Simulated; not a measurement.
All numbers below come from DFT PBE, scalar-relativistic, plane waves, PAW, and for the lanthanide a 4f-in-core norm-conserving potential. Cutoff 770 eV, Γ-centred meshes of about 0.25 Å⁻¹ or finer for metals and 0.3 Å⁻¹ for insulators (2π included), Gaussian smearing. No spin polarisation.

Relaxed structures of RbEr3, with energies over the first row. Coordination counts all near atoms (those within 1.25 times the shortest distance at each site; a plus sign parts nearer from farther groups; a slash parts the counts of unlike sites).

```
#      form             sites  V (Å³/atom)     coordination  ΔE (meV/atom)
1     P-6m2  Rb 1a; Er 1b, 2i         36.6  Rb 6+6, Er 9/12              0
2  P6_3/mmc  Rb 2a; Er 4f, 2d         36.7  Rb 6+6, Er 9/12              4
```

A further structure, relaxed alike:

```xyz
4
Lattice="3.6187 0.0000 0.0000 0.0000 3.6187 0.0000 0.0000 0.0000 11.6532" Properties=species:S:1:pos:R:3 pbc="T T T"
Rb    0.0000    0.0000    0.0000
Er    1.8093    1.8093    8.0933
Er    0.0000    0.0000    5.8266
Er    1.8093    1.8093    3.5599
```

Question: Where does it fall in the ranking, and at what energy?

Answer: It is the highest, 25 meV/atom above row 1, with space group P4/mmm (No. 123) and 38.1 Å³/atom. Counting all near atoms, this cell has Rb 4+8, Er 8/12 and row 1 has Rb 6+6, Er 9/12. Around Rb lie 4 Rb at 3.62 Å and 8 Er at 4.38 Å; Er on a site of symmetry 4mm has 8 Er at 3.42–3.62 Å and 4 Rb at 4.38 Å; Er on a site of symmetry 4/mmm is surrounded by 12 Er at 3.42–3.62 Å.

Even the lowest cell shown lies +0.29 eV/atom against the elements' standard structures at this level. The k mesh leaves some 4 meV/atom of noise in the energy of each metallic cell. With atoms moved at random, row 1 came back. Row 2 and the further cell had no clear such test and can be saddle points. Some candidate types were left out of the draw beforehand, so a known form may be missing.

The lanthanide is trivalent by construction, without f bands, f moments or other valences. The reference runs of the other elements, and any phases without the lanthanide, used 420 eV, which shifts energies against them by under 10 meV/atom. The lanthanide's reference is the lowest of its hcp, dhcp and fcc cells.

Wall time of the runs, where recorded: PBE cell relaxation (3 runs, 4 to 8 atoms), 3.2 to 5.7 min each on one thread; PBE phonon run, 12 min on 3 threads. They ran on Arm Neoverse V1. Launch command of the longest: `dft run input.yaml --threads 3 --pin off --max-ram 8448MiB --backend cpu --events-out ev --progress --plain --runs-dir out`. Each time covers all that its run computed. The hosts were shared, so the times are rough. The program was a development build.
